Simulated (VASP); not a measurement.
# Sn₄Te: nudged elastic band

Sn₄Te, defect, 15 atoms in the cell. PBE, nudged elastic band; PAW potentials Te, Sn_d (PBE set).

Path: a Te atom hops into a neighbouring Te vacancy; Moving images: 1.

## Input

INCAR.step1:
```
PREC     = Normal         # precision mode
ENCUT    = 250            # plane-wave cutoff, eV
EDIFF    = 1E-6           # SCF threshold, eV
ISMEAR   = 1              # smearing method
SIGMA    = 0.1            # smearing width, eV
LREAL    = F              # projectors in reciprocal space
LASPH    = T              # aspherical terms in the spheres
NELM     = 100            # most SCF steps
ALGO     = Normal         # electronic algorithm
LWAVE    = F              # write WAVECAR
LCHARG   = F              # write CHGCAR
IBRION   = 2              # ionic algorithm
NSW      = 100            # ionic steps
ISIF     = 2              # what is computed and relaxed
EDIFFG   = -0.02          # ionic threshold
POTIM    = 0.5            # step
KPAR     = 8             
```

INCAR.step3, as INCAR.step1 but for:
```
- IBRION = 2
- ISIF = 2
- EDIFFG = -0.02
- POTIM = 0.5
+ IBRION = 1
+ POTIM = 0.3
+ EDIFFG = -0.05
+ SPRING = -5
+ IMAGES = 1
```

KPOINTS:
```
k-points
0
Gamma
  4 4 4
```

00/POSCAR:
```
Sn4Te
1.0
    0.0000000000      0.0000000000     11.0329880000
    4.6018080000     -4.6018080000      0.0000000000
    4.6018080000      4.6018080000    -11.0329880000
Te Sn
3 12
Direct
    0.0000000000      0.0000000000      0.5000000000
    0.5000000000      0.5000000000      0.0000000000
    0.5000000000      0.5000000000      0.5000000000
    0.5000000000      0.0000000000      0.0000000000
    0.5000000000      0.0000000000      0.5000000000
    0.0000000000      0.5000000000      0.0000000000
    0.0000000000      0.5000000000      0.5000000000
    0.4865791068      0.2504156811      0.2504156811
    0.5134208932      0.2504156811      0.7495843189
    0.0142522554      0.7495843189      0.2504156811
    0.9857477446      0.7495843189      0.7495843189
    0.4865791068      0.7495843189      0.2504156811
    0.5134208932      0.7495843189      0.7495843189
    0.0142522554      0.2504156811      0.2504156811
    0.9857477446      0.2504156811      0.7495843189
```

01/POSCAR:
```
Sn4Te
1.0
    0.0000000000      0.0000000000     11.0329880000
    4.6018080000     -4.6018080000      0.0000000000
    4.6018080000      4.6018080000    -11.0329880000
Te Sn
3 12
Direct
    0.0181993557      0.0159219943      0.5182667468
    0.5158546033      0.5182667468      0.0159219943
    0.2668842349      0.2666543890      0.2666543890
    0.5159124846      0.0159827130      0.0159827130
    0.5558751632     -0.0216219198      0.5558414377
   -0.0215881943      0.5558414377     -0.0216219198
    0.0182062750      0.5182746037      0.5182746037
    0.5246902788      0.2673025903      0.2673025903
    0.5296942751      0.2672036702      0.7646812985
    0.0322166467      0.7646812985      0.2672036702
    1.0040147576      0.7661525397      0.7661525397
    0.5021918953      0.7646813526      0.2672037776
    0.5282907950      0.7661524122      0.7661524122
    0.0098828333      0.2673023944      0.2673023944
    0.9996694703      0.2672037776      0.7646813526
```

02/POSCAR:
```
Sn4Te
1.0
    0.0000000000      0.0000000000     11.0329880000
    4.6018080000     -4.6018080000      0.0000000000
    4.6018080000      4.6018080000    -11.0329880000
Te Sn
3 12
Direct
    0.0333333333      0.0333333333      0.5333333333
    0.5333333333      0.5333333333      0.0333333333
    0.0333333333      0.0333333333      0.0333333333
    0.5333333333      0.0333333333      0.0333333333
    0.5333333333      0.0333333333      0.5333333333
    0.0333333333      0.5333333333      0.0333333333
    0.0333333333      0.5333333333      0.5333333333
    0.5190817860      0.2829191883      0.2829191883
    0.5475848807      0.2829191883      0.7837474784
    0.0467565906      0.7837474784      0.2829191883
    1.0199100760      0.7837474784      0.7837474784
    0.5190817860      0.7837474784      0.2829191883
    0.5475848807      0.7837474784      0.7837474784
    0.0467565906      0.2829191883      0.2829191883
    1.0199100760      0.2829191883      0.7837474784
```

POSCAR.step1:
```
Sn4Te
1.0
    0.0000000000      0.0000000000     11.0329880000
    4.6018080000     -4.6018080000      0.0000000000
    4.6018080000      4.6018080000    -11.0329880000
Te Sn
3 12
Direct
    0.0000000000      0.0000000000      0.5000000000
    0.5000000000      0.5000000000      0.0000000000
    0.5000000000      0.5000000000      0.5000000000
    0.5000000000      0.0000000000      0.0000000000
    0.5000000000      0.0000000000      0.5000000000
    0.0000000000      0.5000000000      0.0000000000
    0.0000000000      0.5000000000      0.5000000000
    0.5000000000      0.2500000000      0.2500000000
    0.5000000000      0.2500000000      0.7500000000
    0.0000000000      0.7500000000      0.2500000000
    0.0000000000      0.7500000000      0.7500000000
    0.5000000000      0.7500000000      0.2500000000
    0.5000000000      0.7500000000      0.7500000000
    0.0000000000      0.2500000000      0.2500000000
    0.0000000000      0.2500000000      0.7500000000
```

POSCAR.step2:
```
Sn4Te
1.0
    0.0000000000      0.0000000000     11.0329880000
    4.6018080000     -4.6018080000      0.0000000000
    4.6018080000      4.6018080000    -11.0329880000
Te Sn
3 12
Direct
    0.0000000000      0.0000000000      0.5000000000
    0.5000000000      0.5000000000      0.0000000000
    0.0000000000      0.0000000000      0.0000000000
    0.5000000000      0.0000000000      0.0000000000
    0.5000000000      0.0000000000      0.5000000000
    0.0000000000      0.5000000000      0.0000000000
    0.0000000000      0.5000000000      0.5000000000
    0.5000000000      0.2500000000      0.2500000000
    0.5000000000      0.2500000000      0.7500000000
    0.0000000000      0.7500000000      0.2500000000
    0.0000000000      0.7500000000      0.7500000000
    0.5000000000      0.7500000000      0.2500000000
    0.5000000000      0.7500000000      0.7500000000
    0.0000000000      0.2500000000      0.2500000000
    0.0000000000      0.2500000000      0.7500000000
```

Commands (each step's output is kept before the next begins):
```
cat potpaw_PBE.64/Te/POTCAR potpaw_PBE.64/Sn_d/POTCAR > POTCAR
cp INCAR.step1 INCAR
cp POSCAR.step1 POSCAR
mpirun -np 8 vasp_std > vasp.out
cp POSCAR.step2 POSCAR
mpirun -np 8 vasp_std > vasp.out
# 00 and 02 hold the relaxed ends, the second shifted as a whole so that the mean position stays; the images between are interpolated (pair-distance (IDPP))
cp INCAR.step3 INCAR
mpirun -np 8 vasp_std > vasp.out
```

## Result

- Barrier (eV): 0.291
- Barrier of the reverse step (eV): 0.291
- Energy of the second end over the first (eV): 0.000
- Top of the path (share of its length): 0.50
- Length of the path (Å): 5.67
- Steps of the band: 63
- Ionic steps, all stages: 77
- Electronic steps, all stages: 663

Energy along the relaxed band:

| Image | Distance along the path (Å) | Energy above the first end (eV) | Slope along the path (eV/Å) | Largest force across the path (eV/Å) |
|---|---|---|---|---|
| 0 | 0.000 | 0.000 | relaxed end |  |
| 1 | 2.835 | 0.291 | -0.000 | 0.047 |
| 2 | 5.671 | -0.000 | relaxed end |  |

The cell is TeSn3 (16 atoms) with one Te atom missing.

The two ends have the same energy within 0.01 eV.

Limits: the cell holds 15 atoms, so the vacancy or interstitial meets its own images and the barrier isn't that of a lone defect; the middle image stays on the straight, symmetric line between the sites; a way around it wasn't tried; a single image in the middle can't show two humps with a dip between them, and says nothing of the springs.

VASP 6.6.1 took 2549 s on 8 cores (Intel Xeon Platinum 8488C (Sapphire Rapids)), a shared host.
